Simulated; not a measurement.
This is a relaxation of cell and atoms with a PAW code on HfGe3O8 on the sites of tetragonal HfO2 (relaxed group Pmm2); the level of theory is r2SCAN. The starting cell comes from a relaxation with PBE.

```yaml
crystal:
  lattice:
    - [3.7043663294, 0.0, 0.0]
    - [0.0, 6.0716918364, 0.0]
    - [0.0, 0.0, 6.3365987572]
  atoms:
    - { symbol: Ge, position: [0.5, 0.2533325202, 0.5653971803] }
    - { symbol: Hf, position: [0.0, 0.0, -0.0527419055] }
    - { symbol: O, position: [0.5, 0.0, 0.4069311879] }
    - { symbol: O, position: [0.0, 0.274695922, 0.1033753864] }
    - { symbol: O, position: [0.0, 0.2572798074, 0.6688713377] }
    - { symbol: O, position: [0.5, 0.0, 0.814194972] }
    - { symbol: Ge, position: [0.5, 0.7466674798, 0.5653971803] }
    - { symbol: Ge, position: [0.0, 0.5, -0.0744227849] }
    - { symbol: O, position: [0.5, 0.5, 0.407377803] }
    - { symbol: O, position: [0.0, 0.725304078, 0.1033753864] }
    - { symbol: O, position: [0.0, 0.7427201926, 0.6688713377] }
    - { symbol: O, position: [0.5, 0.5, 0.8233729186] }
kpoints:
  mp_grid: { grid: [6, 4, 4] }
hamiltonian:
  xc: r2scan
scf:
  occupations: { method: fermi_dirac, width: 0.02 }
relax:
  f_tol: 0.005
  cell: {}
```

Of the 15 recorded frames of the trajectory, 13 are shown, each with fractional positions and then forces in eV/Å along x, y and z. The last, and any step after a large change of cell, is solved on a basis re-selected at its cell; pressure is positive in compression.

Step 1: energy 0.0 meV/atom from step 1, largest force component 0.637 eV/Å, pressure -7.59 GPa; a = 3.704 Å, b = 6.072 Å, c = 6.337 Å, α = 90.00°, β = 90.00°, γ = 90.00°
```
Ge 0.5000 0.2533 0.5654     0.000   0.019  -0.137
Hf 0.0000 0.0000 0.9473     0.000   0.000   0.009
O  0.5000 0.0000 0.4069     0.000   0.000   0.568
O  0.0000 0.2747 0.1034     0.000   0.162  -0.518
O  0.0000 0.2573 0.6689     0.000   0.056  -0.037
O  0.5000 0.0000 0.8142     0.000   0.000  -0.076
Ge 0.5000 0.7467 0.5654     0.000  -0.019  -0.137
Ge 0.0000 0.5000 0.9256     0.000   0.000   0.245
O  0.5000 0.5000 0.4074     0.000   0.000   0.637
O  0.0000 0.7253 0.1034     0.000  -0.162  -0.518
O  0.0000 0.7427 0.6689     0.000  -0.056  -0.037
O  0.5000 0.5000 0.8234     0.000   0.000   0.001
```

Step 2: energy -15.7 meV/atom from step 1, largest force component 0.511 eV/Å, pressure -1.84 GPa; a = 3.663 Å, b = 6.016 Å, c = 6.030 Å, α = 90.00°, β = 90.00°, γ = 90.00°
```
Ge 0.5000 0.2532 0.5575     0.000   0.132  -0.112
Hf 0.0000 0.0000 0.9556     0.000   0.000   0.377
O  0.5000 0.0000 0.3920     0.000   0.000   0.185
O  0.0000 0.2747 0.1187     0.000   0.259  -0.239
O  0.0000 0.2573 0.6662     0.000   0.057  -0.154
O  0.5000 0.0000 0.8158     0.000   0.000  -0.282
Ge 0.5000 0.7468 0.5575     0.000  -0.132  -0.112
Ge 0.0000 0.5000 0.9331     0.000   0.000   0.116
O  0.5000 0.5000 0.3929     0.000   0.000   0.511
O  0.0000 0.7253 0.1187     0.000  -0.259  -0.239
O  0.0000 0.7427 0.6662     0.000  -0.057  -0.154
O  0.5000 0.5000 0.8258     0.000   0.000   0.103
```

Step 3: energy -19.8 meV/atom from step 1, largest force component 0.546 eV/Å, pressure +2.92 GPa; a = 3.633 Å, b = 6.042 Å, c = 5.722 Å, α = 90.00°, β = 90.00°, γ = 90.00°
```
Ge 0.5000 0.2532 0.5500     0.000   0.201  -0.013
Hf 0.0000 0.0000 0.9670     0.000   0.000   0.546
O  0.5000 0.0000 0.3790     0.000   0.000  -0.473
O  0.0000 0.2768 0.1315     0.000   0.020   0.038
O  0.0000 0.2572 0.6624     0.000   0.009  -0.092
O  0.5000 0.0000 0.8157     0.000   0.000  -0.155
Ge 0.5000 0.7468 0.5500     0.000  -0.201  -0.013
Ge 0.0000 0.5000 0.9386     0.000   0.000  -0.060
O  0.5000 0.5000 0.3833     0.000   0.000   0.067
O  0.0000 0.7232 0.1315     0.000  -0.020   0.038
O  0.0000 0.7428 0.6624     0.000  -0.009  -0.092
O  0.5000 0.5000 0.8284     0.000   0.000   0.210
```

Step 4: energy -21.6 meV/atom from step 1, largest force component 0.253 eV/Å, pressure +0.68 GPa; a = 3.630 Å, b = 6.063 Å, c = 5.824 Å, α = 90.00°, β = 90.00°, γ = 90.00°
```
Ge 0.5000 0.2532 0.5522     0.000   0.006   0.018
Hf 0.0000 0.0000 0.9671     0.000   0.000   0.150
O  0.5000 0.0000 0.3821     0.000   0.000  -0.253
O  0.0000 0.2779 0.1259     0.000  -0.076   0.083
O  0.0000 0.2569 0.6632     0.000  -0.003  -0.061
O  0.5000 0.0000 0.8142     0.000   0.000   0.031
Ge 0.5000 0.7468 0.5522     0.000  -0.006   0.018
Ge 0.0000 0.5000 0.9357     0.000   0.000  -0.064
O  0.5000 0.5000 0.3901     0.000   0.000  -0.106
O  0.0000 0.7221 0.1259     0.000   0.076   0.083
O  0.0000 0.7431 0.6632     0.000   0.003  -0.061
O  0.5000 0.5000 0.8282     0.000   0.000   0.163
```

**Question.** How does the relaxation go on, and where does it end?

**Answer.** The middle of the trajectory is left out here.
Step 5: energy -23.1 meV/atom from step 1, largest force component 0.156 eV/Å, pressure -0.48 GPa; a = 3.602 Å, b = 6.103 Å, c = 5.777 Å, α = 90.00°, β = 90.00°, γ = 90.00°
```
Ge 0.5000 0.2517 0.5467     0.000   0.156   0.082
Hf 0.0000 0.0000 0.9722     0.000   0.000  -0.077
O  0.5000 0.0000 0.3722     0.000   0.000  -0.045
O  0.0000 0.2768 0.1317     0.000  -0.008  -0.032
O  0.0000 0.2564 0.6613     0.000  -0.087  -0.018
O  0.5000 0.0000 0.8120     0.000   0.000   0.067
Ge 0.5000 0.7483 0.5467     0.000  -0.156   0.082
Ge 0.0000 0.5000 0.9427     0.000   0.000  -0.073
O  0.5000 0.5000 0.3875     0.000   0.000   0.022
O  0.0000 0.7232 0.1317     0.000   0.008  -0.032
O  0.0000 0.7436 0.6613     0.000   0.087  -0.018
O  0.5000 0.5000 0.8338     0.000   0.000   0.043
```

Step 6: energy -23.9 meV/atom from step 1, largest force component 0.097 eV/Å, pressure +0.05 GPa; a = 3.580 Å, b = 6.144 Å, c = 5.699 Å, α = 90.00°, β = 90.00°, γ = 90.00°
```
Ge 0.5000 0.2515 0.5436     0.000   0.090  -0.010
Hf 0.0000 0.0000 0.9765     0.000   0.000  -0.029
O  0.5000 0.0000 0.3656     0.000   0.000  -0.015
O  0.0000 0.2767 0.1354     0.000   0.047  -0.023
O  0.0000 0.2550 0.6603     0.000  -0.038  -0.006
O  0.5000 0.0000 0.8113     0.000   0.000   0.065
Ge 0.5000 0.7485 0.5436     0.000  -0.090  -0.010
Ge 0.0000 0.5000 0.9459     0.000   0.000   0.097
O  0.5000 0.5000 0.3856     0.000   0.000   0.008
O  0.0000 0.7233 0.1354     0.000  -0.047  -0.023
O  0.0000 0.7450 0.6603     0.000   0.038  -0.006
O  0.5000 0.5000 0.8366     0.000   0.000  -0.047
```

Step 9: energy -24.1 meV/atom from step 1, largest force component 0.033 eV/Å, pressure +0.01 GPa; a = 3.558 Å, b = 6.176 Å, c = 5.695 Å, α = 90.00°, β = 90.00°, γ = 90.00°
```
Ge 0.5000 0.2517 0.5414     0.000   0.033   0.005
Hf 0.0000 0.0000 0.9779     0.000   0.000  -0.009
O  0.5000 0.0000 0.3642     0.000   0.000  -0.012
O  0.0000 0.2765 0.1362     0.000  -0.010   0.015
O  0.0000 0.2528 0.6593     0.000  -0.002  -0.009
O  0.5000 0.0000 0.8129     0.000   0.000  -0.008
Ge 0.5000 0.7483 0.5414     0.000  -0.033   0.005
Ge 0.0000 0.5000 0.9500     0.000   0.000  -0.013
O  0.5000 0.5000 0.3850     0.000   0.000   0.004
O  0.0000 0.7235 0.1362     0.000   0.010   0.015
O  0.0000 0.7472 0.6593     0.000   0.002  -0.009
O  0.5000 0.5000 0.8363     0.000   0.000   0.015
```

Step 10: energy -24.1 meV/atom from step 1, largest force component 0.014 eV/Å, pressure +0.04 GPa; a = 3.558 Å, b = 6.174 Å, c = 5.696 Å, α = 90.00°, β = 90.00°, γ = 90.00°
```
Ge 0.5000 0.2517 0.5413     0.000  -0.006   0.006
Hf 0.0000 0.0000 0.9776     0.000   0.000  -0.012
O  0.5000 0.0000 0.3639     0.000   0.000   0.001
O  0.0000 0.2763 0.1363     0.000   0.014   0.009
O  0.0000 0.2527 0.6591     0.000   0.008  -0.001
O  0.5000 0.0000 0.8125     0.000   0.000   0.004
Ge 0.5000 0.7483 0.5413     0.000   0.006   0.006
Ge 0.0000 0.5000 0.9505     0.000   0.000  -0.010
O  0.5000 0.5000 0.3851     0.000   0.000  -0.005
O  0.0000 0.7237 0.1363     0.000  -0.014   0.009
O  0.0000 0.7473 0.6591     0.000  -0.008  -0.001
O  0.5000 0.5000 0.8369     0.000   0.000  -0.006
```

Step 11: energy -24.1 meV/atom from step 1, largest force component 0.008 eV/Å, pressure -0.06 GPa; a = 3.559 Å, b = 6.175 Å, c = 5.696 Å, α = 90.00°, β = 90.00°, γ = 90.00°
```
Ge 0.5000 0.2518 0.5415     0.000  -0.005  -0.005
Hf 0.0000 0.0000 0.9776     0.000   0.000   0.007
O  0.5000 0.0000 0.3641     0.000   0.000   0.008
O  0.0000 0.2764 0.1363     0.000   0.000  -0.006
O  0.0000 0.2529 0.6592     0.000  -0.001   0.000
O  0.5000 0.0000 0.8126     0.000   0.000   0.001
Ge 0.5000 0.7482 0.5415     0.000   0.005  -0.005
Ge 0.0000 0.5000 0.9501     0.000   0.000   0.007
O  0.5000 0.5000 0.3851     0.000   0.000  -0.002
O  0.0000 0.7236 0.1363     0.000   0.000  -0.006
O  0.0000 0.7471 0.6592     0.000   0.001   0.000
O  0.5000 0.5000 0.8366     0.000   0.000   0.001
```

Step 12: energy -24.1 meV/atom from step 1, largest force component 0.002 eV/Å, pressure 0.00 GPa; a = 3.558 Å, b = 6.174 Å, c = 5.695 Å, α = 90.00°, β = 90.00°, γ = 90.00°
```
Ge 0.5000 0.2518 0.5414     0.000   0.000  -0.001
Hf 0.0000 0.0000 0.9777     0.000   0.000  -0.001
O  0.5000 0.0000 0.3641     0.000   0.000   0.001
O  0.0000 0.2764 0.1363     0.000   0.000   0.000
O  0.0000 0.2529 0.6592     0.000   0.000   0.000
O  0.5000 0.0000 0.8126     0.000   0.000   0.002
Ge 0.5000 0.7482 0.5414     0.000   0.000  -0.001
Ge 0.0000 0.5000 0.9501     0.000   0.000   0.000
O  0.5000 0.5000 0.3850     0.000   0.000   0.001
O  0.0000 0.7236 0.1363     0.000   0.000   0.000
O  0.0000 0.7471 0.6592     0.000   0.000   0.000
O  0.5000 0.5000 0.8366     0.000   0.000   0.000
```

Step 13: energy -23.0 meV/atom from step 1, largest force component 0.001 eV/Å, pressure +0.04 GPa; a = 3.558 Å, b = 6.174 Å, c = 5.695 Å, α = 90.00°, β = 90.00°, γ = 90.00°
```
Ge 0.5000 0.2518 0.5414     0.000   0.000  -0.001
Hf 0.0000 0.0000 0.9777     0.000   0.000  -0.001
O  0.5000 0.0000 0.3641     0.000   0.000   0.000
O  0.0000 0.2764 0.1363     0.000   0.000   0.001
O  0.0000 0.2529 0.6592     0.000   0.000   0.000
O  0.5000 0.0000 0.8126     0.000   0.000   0.001
Ge 0.5000 0.7482 0.5414     0.000   0.000  -0.001
Ge 0.0000 0.5000 0.9501     0.000   0.000   0.000
O  0.5000 0.5000 0.3850     0.000   0.000   0.000
O  0.0000 0.7236 0.1363     0.000   0.000   0.001
O  0.0000 0.7471 0.6592     0.000   0.000   0.000
O  0.5000 0.5000 0.8366     0.000   0.000   0.000
```

Step 14: energy -23.0 meV/atom from step 1, largest force component 0.002 eV/Å, pressure -0.01 GPa; a = 3.559 Å, b = 6.175 Å, c = 5.695 Å, α = 90.00°, β = 90.00°, γ = 90.00°
```
Ge 0.5000 0.2518 0.5414     0.000   0.001   0.001
Hf 0.0000 0.0000 0.9777     0.000   0.000  -0.002
O  0.5000 0.0000 0.3641     0.000   0.000  -0.001
O  0.0000 0.2764 0.1363     0.000   0.001   0.000
O  0.0000 0.2529 0.6592     0.000   0.000   0.000
O  0.5000 0.0000 0.8127     0.000   0.000   0.000
Ge 0.5000 0.7482 0.5414     0.000  -0.001   0.001
Ge 0.0000 0.5000 0.9502     0.000   0.000   0.000
O  0.5000 0.5000 0.3850     0.000   0.000   0.001
O  0.0000 0.7236 0.1363     0.000  -0.001   0.000
O  0.0000 0.7471 0.6592     0.000   0.000   0.000
O  0.5000 0.5000 0.8366     0.000   0.000   0.000
```

Step 15: energy -23.0 meV/atom from step 1, largest force component 0.002 eV/Å, pressure -0.01 GPa; a = 3.559 Å, b = 6.175 Å, c = 5.695 Å, α = 90.00°, β = 90.00°, γ = 90.00°
```
Ge 0.5000 0.2518 0.5414     0.000   0.001   0.001
Hf 0.0000 0.0000 0.9777     0.000   0.000  -0.002
O  0.5000 0.0000 0.3641     0.000   0.000  -0.001
O  0.0000 0.2764 0.1363     0.000   0.001   0.000
O  0.0000 0.2529 0.6592     0.000   0.000   0.000
O  0.5000 0.0000 0.8127     0.000   0.000   0.000
Ge 0.5000 0.7482 0.5414     0.000  -0.001   0.001
Ge 0.0000 0.5000 0.9502     0.000   0.000   0.000
O  0.5000 0.5000 0.3850     0.000   0.000   0.001
O  0.0000 0.7236 0.1363     0.000  -0.001   0.000
O  0.0000 0.7471 0.6592     0.000   0.000   0.000
O  0.5000 0.5000 0.8366     0.000   0.000   0.000
```

The walk took 13 steps and changed the volume by -12.2 %. The last SCF, on a fresh basis, lies 23.0 meV an atom below the first. Final cell: it is orthorhombic, Pmm2 (No. 25); conventional cell a = 3.559 Å, b = 6.175 Å, c = 5.695 Å, 10.43 Å³ an atom. Ge is surrounded by 6 O at 1.77–2.28 Å; Hf is surrounded by 6 O at 1.93–2.39 Å; O is surrounded by 2 Ge at 1.85 Å; O is surrounded by 1 Ge at 1.74 Å and 1 Hf at 1.93 Å; O is surrounded by 3 Ge at 1.90–2.25 Å and 1 Hf at 2.39 Å; O is surrounded by 2 Hf at 2.01 Å and 2 Ge at 2.19 Å; Ge is surrounded by 6 O at 1.74–2.25 Å; O is surrounded by 2 Ge at 1.77 Å (further sites aren't listed).

**Question.** What wall time did it need on 1 × NVIDIA H100 80GB HBM3 with 2 threads of AMD EPYC 7R13 Processor (Zen 3) (shared host), and what peak of host memory did it reach?

**Answer.** About 40 s, with a peak of 1.3 GiB.

The calculation is spin-unpolarised, and the structure need not be a phase that has been made.
